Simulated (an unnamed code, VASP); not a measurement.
# One calculation of MoP, two programs

File INCAR:

```
  PREC = Accurate
  ENCUT = 600
  EDIFF = 1E-6
  ISMEAR = -1
  SIGMA = 0.05
  LREAL = False
  LASPH = True
  NELM = 100
  ALGO = Normal
  ISIF = 3
  LWAVE = False
  LCHARG = False
  GGA = PS
  IBRION = 2
  NSW = 40
  EDIFFG = -0.01
```

KPOINTS

```
Automatic mesh
0
Gamma
  9 9 9
```

POSCAR

```
MoP
1.0
    0.0000000000      2.6526591200      2.6526591200
    2.6526591200      0.0000000000      2.6526591200
    2.6526591200      2.6526591200      0.0000000000
Mo P
1 1
Direct
    0.5000000000      0.5000000000      0.5000000000
    0.0000000000      0.0000000000      0.0000000000
```

Contents of input.yaml:

```yaml
crystal:
  lattice:
    - [0.0, 2.65265912, 2.65265912]
    - [2.65265912, 0.0, 2.65265912]
    - [2.65265912, 2.65265912, 0.0]
  atoms:
    - { symbol: Mo, position: [0.5, 0.5, 0.5] }
    - { symbol: P, position: [0.0, 0.0, 0.0] }
hamiltonian:
  xc: pbesol
  pseudopotentials: { kind: paw }
kpoints:
  mp_grid: { grid: [9, 9, 9] }
scf:
  occupations: { method: fermi_dirac, width: 0.05 }
output:
  forces: true
  stress: true
  eigenvalues: true
relax:
  f_tol: 0.01
  max_steps: 40
  cell: { stress_tol: 0.05 }
```

The cell was built by a generator and needn't be a form met in nature.

Alike in both runs: task relaxation of cell and atoms; functional PBEsol; k mesh 9 × 9 × 9; occupations fermi-dirac, width 0.05 eV; no spin polarisation.

|  | VASP | unnamed code |
| --- | --- | --- |
| version | VASP 6.6.1 | unnamed code |
| potentials or method | VASP PAW PBE potentials, release 64 (Mo_sv, P) | unnamed-code PAW |
| plane-wave cutoff (eV) | 600 | 420 |
| valence electrons in the cell | 19 | 19 |

VASP gave:

```
gap on the k mesh at the Fermi level, each at its own relaxed structure (eV) : none
relaxed volume (Å³/atom)                                                     : 14.75
relaxed cell length with the largest relative difference (Å)                 : 3.468
energy change over the relaxation (meV/atom)                                 : -436
```

Problem. Which values does the unnamed code return?

Solution. gap on the k mesh at the Fermi level, each at its own relaxed structure (eV): none; relaxed volume (Å³/atom): 14.72; relaxed cell length with the largest relative difference (Å): 3.466; energy change over the relaxation (meV/atom): -442.

A gap of «none» marks a metal or a gap that the smearing closes.

Caveats: the volume moved by over 15 %; the bands computed are all filled at some k points, so no gap is given (VASP); the PAW data sets were made with another functional, which shifts forces and pressure a little (VASP); the plane-wave basis is chosen anew once the cell has moved, so the energies of steps on either side of that aren't comparable (unnamed code); the PAW data sets come from PBE, with cores solved anew for the run's functional, which leaves a small shift of forces and pressure (unnamed code).

Run times:

- unnamed code: 4.1 s of wall time on 2 threads of an Arm Neoverse V2, started by `dft run input.yaml --threads 2 --pin off --max-ram 5632MiB --backend cpu --events-out ev --progress --plain --runs-dir out`.

Each run was timed once on a host shared with other jobs, which can slow it. The unnamed code's time covers its whole relaxation, of 6 steps. The unnamed code was a development build. These times show the scale of the cost.
